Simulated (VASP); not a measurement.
# ZnCdTe2 (R3m) in VASP: band structure with PBEsol

Aim: the band structure of ZnCdTe2 with PBEsol.

Program: VASP 6.6.1. These are calculated values, not measurements. Logs are shortened: lines on timing, memory, paths and dates and some standing lists are left out, and cuts for length are marked.

### 1 The structure

Symmetry: R3m, No. 160, trigonal system. The conventional cell has a = 4.496 Å, b = 4.496 Å, c = 21.555 Å, α = 90.00°, β = 90.00°, γ = 120.00°. Zn (site symmetry 3m) has 4 Te at 2.61 to 2.70 Å as nearest neighbours. Cd (site symmetry 3m) is surrounded by 4 Te at 2.79 Å. Te (site symmetry 3m) is surrounded by 3 Zn at 2.70 Å and 1 Cd at 2.79 Å. Te (site symmetry 3m) is surrounded by 1 Zn at 2.61 Å and 3 Cd at 2.79 Å.

The cell comes from a database or a generator and needn't be the stable form of this composition.

### 2 Band structure, PBEsol

The input, INCAR:

```
ALGO = Normal
EDIFF = 1E-7
ENCUT = 520
GGA = PS
ISIF = 2
ISMEAR = 0
LASPH = T
LCHARG = F
LREAL = F
LWAVE = F
NBANDS = 26
NELM = 100
PREC = Accurate
SIGMA = 0.02
```

The input, KPOINTS:

```
k-points
0
Gamma
  3 3 3
```

The input, POSCAR:

```
ZnCdTe2                                 
1.0
   -0.0000000000     -3.1794706380     -3.1794706380
   -3.1794706380     -0.0000000000     -3.1794706380
    3.0884013942      3.0884013942     -6.2678720322
  Zn              Cd              Te            
     1     1     2
Direct
     0.5012618282171534    0.5012618282171534    0.4962145153485397
     0.9990888860531565    0.9990888860531565    0.0027333418405307
     0.8695395675652208    0.8695395675652208    0.3913812973043376
     0.3801097181644694    0.3801097181644694    0.8596708455065918
```

The input, KPOINTS_OPT:

```
path GLB1,BZGX,QFP1Z,LP
20
line-mode
reciprocal
 0.0000000000  0.0000000000  0.0000000000  G
 0.0000000000 -0.5000000000  0.0000000000  L

 0.0000000000 -0.5000000000  0.0000000000  L
 0.3750000000 -0.3125000000  0.1875000000  B1

 0.3125000000 -0.3125000000  0.5000000000  B
 0.0000000000  0.0000000000  0.5000000000  Z

 0.0000000000  0.0000000000  0.5000000000  Z
 0.0000000000  0.0000000000  0.0000000000  G

 0.0000000000  0.0000000000  0.0000000000  G
 0.3437500000 -0.3437500000  0.0000000000  X

 0.3437500000 -0.3125000000  0.3437500000  Q
 0.5000000000  0.0000000000  0.5000000000  F

 0.5000000000  0.0000000000  0.5000000000  F
 0.4687500000  0.0000000000  0.6562500000  P1

 0.4687500000  0.0000000000  0.6562500000  P1
 0.0000000000  0.0000000000  0.5000000000  Z

 0.0000000000 -0.5000000000  0.0000000000  L
 0.0000000000 -0.4687500000  0.3437500000  P
```

Potentials or basis: VASP PAW PBE potentials, release 64 (Zn, Cd, Te).

Command:

```
> cat potpaw_PBE.64/Zn/POTCAR potpaw_PBE.64/Cd/POTCAR potpaw_PBE.64/Te/POTCAR > POTCAR
> mpirun -np 1 vasp_std > vasp.out
```

OUTCAR:

```text
EDIFF = 1E-7
   ENCUT = 520
   GGA = PS
   ISIF = 2
   ISMEAR = 0
   LASPH = T
   LREAL = F
   NELM = 100
   PREC = Accurate

 ion  position               nearest neighbor table
   1  0.501  0.501  0.496-   4 2.61   3 2.70   3 2.70   3 2.70
   2  0.999  0.999  0.003-   4 2.79   4 2.79   4 2.79   3 2.79
   3  0.870  0.870  0.391-   1 2.70   1 2.70   1 2.70   2 2.79
   4  0.380  0.380  0.860-   1 2.61   2 2.79   2 2.79   2 2.79

  LATTYP: Found a trigonal (rhomboedric) cell.
 ALAT       =     7.6395462009
 COS(alpha) =     0.8267893809

  Lattice vectors:

 A1 = (   3.0884013942,   6.2678720322,  -3.0884013942)
 A2 = (   6.2678720322,   3.0884013942,  -3.0884013942)
 A3 = (   3.0884013942,   3.0884013942,  -6.2678720322)

Analysis of symmetry for initial positions (statically):
=====================================================================
 Subroutine PRICEL returns:
 Original cell was already a primitive cell.

 Routine SETGRP: Setting up the symmetry group for a
 trigonal (rhombohedral) supercell.

 Subroutine GETGRP returns: Found  6 space group operations
 (whereof  6 operations were pure point group operations)
 out of a pool of 12 trial point group operations.

The static configuration has the point symmetry C_3v.

Analysis of symmetry for dynamics (positions and initial velocities):
=====================================================================
 Subroutine PRICEL returns:
 Original cell was already a primitive cell.

 Routine SETGRP: Setting up the symmetry group for a
 trigonal (rhombohedral) supercell.

 Subroutine GETGRP returns: Found  6 space group operations
 (whereof  6 operations were pure point group operations)
 out of a pool of 12 trial point group operations.

The dynamic configuration has the point symmetry C_3v.

 Subroutine INISYM returns: Found  6 space group operations
 (whereof  6 operations are pure point group operations),
 and found     1 'primitive' translations

----------------------------------------------------------------------------------------

                                     Primitive cell

  volume of cell :     125.8036

  direct lattice vectors                    reciprocal lattice vectors
     0.000000000 -3.179470638 -3.179470638     0.078054037 -0.236463729 -0.078054037
    -3.179470638  0.000000000 -3.179470638    -0.236463729  0.078054037 -0.078054037
     3.088401394  3.088401394 -6.267872032     0.080355655  0.080355655 -0.080355655

  length of vectors
     4.496450497  4.496450497  7.639546201     0.260959691  0.260959691  0.139180078

  position of ions in fractional coordinates (direct lattice)
     0.501261828  0.501261828  0.496214515
     0.999088886  0.999088886  0.002733342
     0.869539568  0.869539568  0.391381297
     0.380109718  0.380109718  0.859670846

  ion indices of the primitive-cell ions
   primitive index   ion index
                 1           1
                 2           2
                 3           3
                 4           4

----------------------------------------------------------------------------------------

 KPOINTS: k-points

Automatic generation of k-mesh.
 Grid dimensions read from file:
 generate k-points for:    3    3    3

 Generating k-lattice:

  Cartesian coordinates                     Fractional coordinates (reciprocal lattice)
     0.026018012 -0.078821243 -0.026018012     0.333333333  0.000000000 -0.000000000
    -0.078821243  0.026018012 -0.026018012     0.000000000  0.333333333 -0.000000000
     0.026785218  0.026785218 -0.026785218     0.000000000  0.000000000  0.333333333

  Length of vectors
     0.086986564  0.086986564  0.046393359

  Shift w.r.t. Gamma in fractional coordinates (k-lattice)
     0.000000000  0.000000000  0.000000000

 Subroutine IBZKPT returns following result:
 ===========================================

 Found      6 irreducible k-points:

 Following reciprocal coordinates:
            Coordinates               Weight
  0.000000  0.000000  0.000000      1.000000
  0.333333  0.000000  0.000000      6.000000
  0.333333  0.333333  0.000000      6.000000
 -0.333333  0.333333  0.000000      6.000000
  0.000000  0.000000  0.333333      2.000000
 -0.333333  0.000000  0.333333      6.000000
   k-points           NKPTS =      6   k-points in BZ     NKDIM =      6   number of bands    NBANDS=     26
   number of dos      NEDOS =    301   number of ions     NIONS =      4
   total plane-waves  NPLWV =  77760
   dimension x,y,z NGX =    36 NGY =   36 NGZ =   60
   dimension x,y,z NGXF=    72 NGYF=   72 NGZF=  120
   ions per type =               1   1   2
   NGX,Y,Z   is equivalent  to a cutoff of  13.31, 13.31, 13.06 a.u.
   NGXF,Y,Z  is equivalent  to a cutoff of  26.62, 26.62, 26.11 a.u.
 SYSTEM =  unknown system
   PREC   = accura    normal or accurate (medium, high low for compatibility)
   ISTART =      0    job   : 0-new  1-cont  2-samecut
   ICHARG =      2    charge: 1-file 2-atom 10-const
   ISPIN  =      1    spin polarized calculation?
   LNONCOLLINEAR =      F non collinear calculations
   LSORBIT =      F    spin-orbit coupling
   LASPH  =      T    aspherical Exc in radial PAW
   ENCUT  =  520.0 eV  38.22 Ry    6.18 a.u.   8.36  8.36 14.20*2*pi/ulx,y,z
   NELM   =    100;   NELMIN=  2; NELMDL= -5     # of ELM steps
   EDIFF  = 0.1E-06   stopping-criterion for ELM
   LREAL  =      F    real-space projection
   EDIFFG = 0.1E-05   stopping-criterion for IOM
   NSW    =      0    number of steps for IOM
   IBRION =     -1    ionic relax: 0-MD 1-quasi-New 2-CG
   NFREE  =      0    steps in history (QN), initial steepest desc. (CG)
   ISIF   =      2    stress and relaxation
   ISYM   =      2    0-nonsym 1-usesym 2-fastsym
   POTIM  = 0.5000    time-step for ionic-motion
   TEBEG  =    0.0;   TEEND  =   0.0 temperature during run
   PSTRESS=    0.0 pullay stress
   NELECT =      36.0000    total number of electrons
   NUPDOWN=      -1.0000    fix difference up-down
   EMIN   =  10.00;   EMAX   =-10.00  energy-range for DOS
   EFERMI =   0.00;   METHOD = LEGACY
   ISMEAR =     0;   SIGMA  =   0.02  broadening in eV -4-tet -1-fermi 0-gaus
   EFERMI_NEDOS =   21; number of points for ismear=-14 and -15
   IALGO  =     38    algorithm
   IMIX   =      4    mixing-type and parameters
     AMIX     =   0.40;   BMIX     =  1.00
     AMIX_MAG =   1.60;   BMIX_MAG =  1.00
  volume/ion in A,a.u.               =      31.45       212.24
  Fermi-wavevector in a.u.,A,eV,Ry     =   1.078809  2.038654 15.834856  1.163829
  Thomas-Fermi vector in A             =   2.214758
   LORBIT       =      0    0 simple, 1 ext, 2 COOP (PROOUT), +10 PAW based schemes
   GGA     = PS    functional components
   LHFCALC =     F    Hartree Fock is set to
   AEXX    =    0.0000 exact exchange contribution
   IVDW    =     0    specifies the selected vdW correction
   LEPSILON=     F    determine dielectric tensor
   LRPA    =     F    only Hartree local field effects (RPA)
 non-spin polarized calculation
 Gauss-broadening in eV      SIGMA  =   0.02
  energy-cutoff  :      520.00
  volume of cell :      125.80
 maximum number of plane-waves:      3420
 NGX is ok and might be reduce to    36
   NGX = 17   NGY = 17   NGZ = 29

 number of electron      36.0000004 magnetization

 Free energy of the ion-electron system (eV)
  ---------------------------------------------------
  ext. energy  EPLUGINS =         0.00000000
  ---------------------------------------------------
  free energy    TOTEN  =       -11.03666851 eV

  energy without entropy =      -11.03666851  energy(sigma->0) =      -11.03666851

 E-fermi :   2.7073     XC(G=0):  -8.8952

 val. band max:        2.5941097095   @ k =   0.0000   0.0000   0.0000
 cond. band min:       3.2983431505   @ k =   0.0000   0.0000   0.0000
 fundamental gap:      0.7042334409
 Fermi energy:         2.7073232435

 k-point     1 :       0.0000    0.0000    0.0000
  band No.  band energies     occupation
      1      -8.8734      2.00000
      2      -8.1854      2.00000
      3      -5.6919      2.00000
      4      -5.6919      2.00000
      5      -5.4744      2.00000
      6      -5.4725      2.00000
[... 18 lines left out ...]
     25       7.6073      0.00000
     26       9.6445      0.00000

 k-point     2 :       0.3333    0.0000    0.0000
  band No.  band energies     occupation
      1      -8.4387      2.00000
      2      -8.0763      2.00000
      3      -5.6328      2.00000
      4      -5.5805      2.00000
      5      -5.4906      2.00000
      6      -5.4563      2.00000
[... 18 lines left out ...]
     25       9.4416      0.00000
     26       9.6007      0.00000

 k-point     3 :       0.3333    0.3333    0.0000
  band No.  band energies     occupation
      1      -8.4340      2.00000
      2      -8.0762      2.00000
      3      -5.6328      2.00000
      4      -5.5607      2.00000
      5      -5.5078      2.00000
      6      -5.4561      2.00000
[... 18 lines left out ...]
     25       9.5678      0.00000
     26      10.2118      0.00000

 k-point     4 :      -0.3333    0.3333    0.0000
  band No.  band energies     occupation
      1      -8.1575      2.00000
      2      -8.0583      2.00000
      3      -5.6318      2.00000
      4      -5.4980      2.00000
      5      -5.4888      2.00000
      6      -5.4741      2.00000
[... 18 lines left out ...]
     25       9.6709      0.00000
     26       9.8168      0.00000

 k-point     5 :       0.0000    0.0000    0.3333
  band No.  band energies     occupation
      1      -8.7480      2.00000
      2      -8.3312      2.00000
      3      -5.6914      2.00000
      4      -5.6914      2.00000
      5      -5.5642      2.00000
      6      -5.4718      2.00000
[... 18 lines left out ...]
     25       7.7759      0.00000
     26       9.2864      0.00000

 k-point     6 :      -0.3333    0.0000    0.3333
  band No.  band energies     occupation
      1      -8.3400      2.00000
      2      -8.1744      2.00000
      3      -5.6325      2.00000
      4      -5.5812      2.00000
      5      -5.4985      2.00000
      6      -5.4559      2.00000
[... 18 lines left out ...]
     25      10.0599      0.00000
     26      10.0645      0.00000

------------------------ aborting loop because EDIFF is reached ----------------------------------------

  FORCE on cell =-STRESS in cart. coord.  units (eV):
  Direction    XX          YY          ZZ          XY          YZ          ZX
  --------------------------------------------------------------------------------------
  -------------------------------------------------------------------------------------
  Total       -0.0110108     -0.0110108     -0.0110108     -0.0060140      0.0060140      0.0060140
  in kB       -0.1402291     -0.1402291     -0.1402291     -0.0765911      0.0765911      0.0765911
  external PRESSURE =      -0.1402291 kB  Pullay stress =       0.0000000 kB

 VOLUME and BASIS-vectors are now :
 -----------------------------------------------------------------------------
  energy-cutoff  :      520.00
  volume of cell :      125.80
      direct lattice vectors                 reciprocal lattice vectors
     0.000000000 -3.179470638 -3.179470638     0.078054037 -0.236463729 -0.078054037
    -3.179470638  0.000000000 -3.179470638    -0.236463729  0.078054037 -0.078054037
     3.088401394  3.088401394 -6.267872032     0.080355655  0.080355655 -0.080355655

 POSITION                                       TOTAL-FORCE (eV/Angst)
 -----------------------------------------------------------------------------------
     -0.06124     -0.06124     -6.29770         0.002000      0.002000     -0.002000
     -3.16813     -3.16813     -6.37028         0.000998      0.000998     -0.000998
     -1.55593     -1.55593     -7.98248        -0.003253     -0.003253      0.003253
      1.44646      1.44646     -7.80540         0.000254      0.000254     -0.000254
 -----------------------------------------------------------------------------------
    total drift:                               -0.000038     -0.000038      0.000116

  FREE ENERGIE OF THE ION-ELECTRON SYSTEM (eV)
  ---------------------------------------------------
  free  energy   TOTEN  =       -11.0366685058 eV

  energy  without entropy=      -11.0366685058  energy(sigma->0) =      -11.03666851
```

Wall time 4.2 min (1 thread of Intel Xeon Platinum 8488C (Sapphire Rapids), shared host); peak memory 0.28 GiB.

What came out:

```yaml
Free_energy: -11.0367 eV
Pressure: 0.0 GPa
Largest_force: 0.006 eV/Å
Band_gap_on_the_k_mesh: 0.70 eV, direct
Band_gap_along_the_path: 0.70 eV, direct
```

Forces on the atoms (eV/Å):
```
Zn   0.002  0.002 -0.002
Cd   0.001  0.001 -0.001
Te  -0.003 -0.003  0.003
Te   0.000  0.000  0.000
```

Levels at the corners of the path, in eV from the valence-band top:
| point | band 14 | band 15 | band 16 | band 17 | band 18 | band 19 | band 20 | band 21 | band 22 | band 23 |
| --- | --- | --- | --- | --- | --- | --- | --- | --- | --- | --- |
| Γ | -0.99 | -0.99 | -0.05 | 0.00 | 0.00 | 0.70 | 1.64 | 4.28 | 4.28 | 4.56 |
| L | -4.15 | -2.35 | -2.26 | -1.75 | -1.32 | 2.40 | 3.10 | 4.51 | 4.85 | 5.91 |
| L | -4.15 | -2.35 | -2.26 | -1.75 | -1.32 | 2.40 | 3.10 | 4.51 | 4.85 | 5.91 |
| B1 | -4.32 | -2.82 | -2.58 | -1.56 | -1.45 | 3.00 | 3.16 | 4.66 | 5.09 | 6.15 |
| B | -4.32 | -2.82 | -2.58 | -1.56 | -1.45 | 3.00 | 3.16 | 4.66 | 5.09 | 6.15 |
| Z | -2.80 | -0.77 | -0.77 | -0.34 | -0.34 | 1.37 | 2.26 | 4.68 | 4.68 | 4.91 |
| Z | -2.80 | -0.77 | -0.77 | -0.34 | -0.34 | 1.37 | 2.26 | 4.68 | 4.68 | 4.91 |
| Γ | -0.99 | -0.99 | -0.05 | 0.00 | 0.00 | 0.70 | 1.64 | 4.28 | 4.28 | 4.56 |
| Γ | -0.99 | -0.99 | -0.05 | 0.00 | 0.00 | 0.70 | 1.64 | 4.28 | 4.28 | 4.56 |
| X | -4.31 | -2.94 | -2.51 | -1.65 | -1.42 | 2.86 | 3.67 | 4.50 | 4.97 | 5.80 |
| Q | -4.31 | -2.94 | -2.51 | -1.65 | -1.42 | 2.86 | 3.67 | 4.50 | 4.97 | 5.80 |
| F | -4.54 | -2.12 | -1.95 | -0.81 | -0.79 | 1.65 | 2.30 | 2.44 | 4.99 | 5.15 |
| F | -4.54 | -2.12 | -1.95 | -0.81 | -0.79 | 1.65 | 2.30 | 2.44 | 4.99 | 5.15 |
| P1 | -4.40 | -2.05 | -2.00 | -1.28 | -0.89 | 2.02 | 2.46 | 2.73 | 4.88 | 5.24 |
| P1 | -4.40 | -2.05 | -2.00 | -1.28 | -0.89 | 2.02 | 2.46 | 2.73 | 4.88 | 5.24 |
| Z | -2.80 | -0.77 | -0.77 | -0.34 | -0.34 | 1.37 | 2.26 | 4.68 | 4.68 | 4.91 |
| L | -4.15 | -2.35 | -2.26 | -1.75 | -1.32 | 2.40 | 3.10 | 4.51 | 4.85 | 5.91 |
| P | -4.40 | -2.05 | -2.00 | -1.28 | -0.89 | 2.02 | 2.46 | 2.73 | 4.88 | 5.24 |

Caveat: the k mesh is coarse (spacing up to 0.55 Å⁻¹), so the values aren't converged; the PAW data sets were made with another functional, which shifts forces and pressure a little; spin-orbit coupling is left out, which moves the levels of the heavy elements. Expect the measured gap to be larger: semilocal functionals such as PBEsol lack the derivative discontinuity.
